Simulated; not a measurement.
TiSe:

```
Ti Se
1.0
     0.00000    3.10300    3.10300
     3.10300    0.00000    3.10300
     3.10300    3.10300    0.00000
Ti Se
1 1
Direct
  0.00000 0.00000 0.00000
  0.25000 0.25000 0.25000
```

The cell comes from a database or a generator and needn't be the stable form of this composition.

- Program: an electronic-structure code
- Task: single point
- Functional: PBE
- Potentials or basis: all-electron LAPW, scalar-relativistic
- Cutoff: 236 eV (chosen from the basis error)
- Basis error allowed: 0.001 eV/atom
- k mesh: 8 × 8 × 8
- Occupations: fermi-dirac, width 0.05 eV
- Spin: no spin polarisation

On this cell: pressure -9.9 GPa; largest force zero by symmetry; band gap on the k mesh none (metal or under the smearing width).

The same run follows on a disturbed copy (atoms moved at random, drawn with an rms of 0.05 Å):

```
Ti Se
1.0
     0.00000    3.10300    3.10300
     3.10300    0.00000    3.10300
     3.10300    3.10300    0.00000
Ti Se
1 1
Cartesian
  0.0035 0.0118 0.0065
  1.5757 1.5776 1.5054
```

Question: What does the disturbed cell give?

Answer: The energy (extrapolated to zero smearing) moves by +2.8 meV/atom; pressure -9.8 GPa; largest force 0.196 eV/Å; band gap on the k mesh none (metal or under the smearing width).

Forces on the atoms (eV/Å):
```
Ti   0.075  0.057 -0.172
Se  -0.075 -0.057  0.172
```

Stress tensor (GPa, compression positive):
```
-9.79  0.50 -0.16
 0.50 -9.78 -0.21
-0.16 -0.21 -9.85
```

Of two timed runs behind this (PBE single point; inputs of 2 atoms), the shorter took 24 s of wall time and the longer 3.8 min, on one thread of Intel Xeon at 2.5 GHz (Skylake/Cascade Lake). Launch command: `dft run input.yaml --threads 1 --pin off --max-ram 3072MiB --backend cpu --events-out ev --progress --plain --runs-dir out`. The hosts were shared with other jobs. The program was a development build.
